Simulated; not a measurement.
input.yaml

```yaml
crystal:
  lattice:
    - [0.0, 3.4303900121, 3.4303900121]
    - [3.4303900121, 0.0, 3.4303900121]
    - [3.4303900121, 3.4303900121, 0.0]
  atoms:
    - { symbol: La, position: [0.125, 0.125, 0.125] }
    - { symbol: La, position: [0.875, 0.875, 0.875] }
hamiltonian:
  xc: pbe
  pseudopotentials:
    kind: paw
    paw:
      La: "pseudopotentials/La.paw"
basis:
  ecutwfc: 420
  fft_grid_basis: typed
kpoints:
  mp_grid: { grid: [13, 13, 13], shift: [0, 0, 0] }
magnetization:
  spin_polarized: false
scf:
  occupations: { method: fermi_dirac, width: 0.1 }
output:
  stress: true
```

Output

```
Engine: dft, x86_64-unknown-linux-gnu
Pseudopotentials: kind: paw
Pseudopotential: La, paw, valence charge 11, recommended cutoff 420 eV (normal) 
Functional definition: PBE
  parameter kappa = 0.804
  parameter beta = 0.06672455060314922
  exchange = pbe_x(kappa = kappa, mu = beta*pi^2/3)
  correlation = pbe_c(beta = beta)
Crystal: 2 atoms, lattice volume = 80.735 Å³
Basis set: ecut = 420 eV, 1591 PW (Γ)
Bands: 15, of which v1, the nominal top of the filled ones, is band 11 counted from 1 (10 counted from 0)
Symmetry: 48 space group operations
Space group: Fd-3m (ITA 227), of the structure as read, at distance tolerance 4.3e-5 Å
k-points: 84 of 2197
Non-local potential: La, projectors of the file, l = 0: 3, l = 1: 2, l = 2: 2, l = 3: 3
PAW form: soft (Blöchl's): semilocal exchange-correlation on the pseudo side does not see the compensation charge
PAW one-centre angular grid: La, 590 points (default); XC on 64 Gauss nodes
Initial density: superposition of atomic densities (neutral atoms: chi_scale 0, normalization atom), corrected by the library's trained network
Initial wavefunctions: pseudopotential atomic-orbital guess
Functional: x = pbe(κ = 0.804, μ = 0.2195149727645171), c = pbe(β = 0.06672455060314922)
SCF iter   1: F=—  HF=-12498.150288 eV  |F-HF|=—  |Δ(HF+E_count)|=         —  Δρ=7.45e-3  dr2=2.12e-2  ethr=1.77e-3  ⟨swp⟩=5.0  Hψ=6402  notcnv=0
SCF iter   2: F=—  HF=-12498.149424 eV  |F-HF|=—  |Δ(HF+E_count)|=   8.65e-4  Δρ=4.20e-3  dr2=7.36e-3  ethr=9.63e-5  ⟨swp⟩=2.1  Hψ=2689  notcnv=0
SCF iter   3: F=—  HF=-12498.149898 eV  |F-HF|=—  |Δ(HF+E_count)|=   4.74e-4  Δρ=5.12e-4  dr2=3.91e-4  ethr=3.35e-5  ⟨swp⟩=2.5  Hψ=2273  notcnv=0
SCF iter   4: F=—  HF=-12498.149920 eV  |F-HF|=—  |Δ(HF+E_count)|=   2.27e-5  Δρ=1.46e-4  dr2=2.86e-5  ethr=1.78e-6  ⟨swp⟩=2.2  Hψ=1654  notcnv=0
SCF iter   5: F=—  HF=-12498.149921 eV  |F-HF|=—  |Δ(HF+E_count)|=   3.34e-7  Δρ=6.05e-5  dr2=2.49e-6  ethr=1.30e-7  ⟨swp⟩=2.2  Hψ=2120  notcnv=0
SCF iter   6: F=—  HF=-12498.149921 eV  |F-HF|=—  |Δ(HF+E_count)|=   7.23e-7  Δρ=2.20e-5  dr2=1.97e-7  ethr=1.13e-8  ⟨swp⟩=2.9  Hψ=2544  notcnv=0
SCF iter   7: F=-12498.149922 eV  HF=-12498.149922 eV  |F-HF|=5.91e-9  |Δ(HF+E_count)|=   7.23e-8  Δρ=5.13e-6  dr2=1.75e-8  ethr=4.55e-10  ⟨swp⟩=4.7  Hψ=4948  notcnv=0
SCF 1 converged in 7 iterations: F = -12498.149922 eV  dr2 = 1.75e-8
SCF converged after 7 iterations
Free energy (F): -12498.149922 eV
Harris-Foulkes:  -12498.149922 eV  (|F-HF|=5.91e-9)
Internal energy: -12498.058267 eV  (E = F + TS)
E sigma→0 (E₀):  -12498.104094 eV
Entropy (-TS):   -0.091654 eV (-45.827 meV/atom)
Fermi energy:    9.602972 eV
--- Per-component energies (eV) ---
  E_band       = -126.317669
  E_kinetic    = 393.572012
  E_local      = -915.888256  (includes V_loc(G=0)·N_el)
  E_nonlocal   = 191.674227
  E_hartree    = 313.936854
  E_xc         = -279.666122
  E_vxc        = -296.861811  (∫ρ·V_xc dr)
  E_paw        = -10833.660926  (= ΣΔE_a)
  E_vpaw       = -126.685044  (= ΣTr[D̂ρ^β])
  E_aug_tail   = -0.000000  (compensation charges beyond the density's cutoff)
  E_ewald      = -1368.026055
  E_smearing   = -0.091654  (= −TS)
  E_closure    = 0.000000  (closes the sum)
  Σ components = -12498.149922   (vs F -12498.149922, Δ=0.00e0)
--- Stress (GPa, compression-positive) ---
       -2.501807       0.000000       0.000000
        0.000000      -2.501807       0.000000
        0.000000      -0.000000      -2.501807
  P = ⅓ Tr σ = -2.5018 GPa (-25.018 kbar)
```

Timing: the PBE equation of state behind this (2 atoms in its input) took 20 s of wall time on one thread (processor not recorded). The program was a development build.
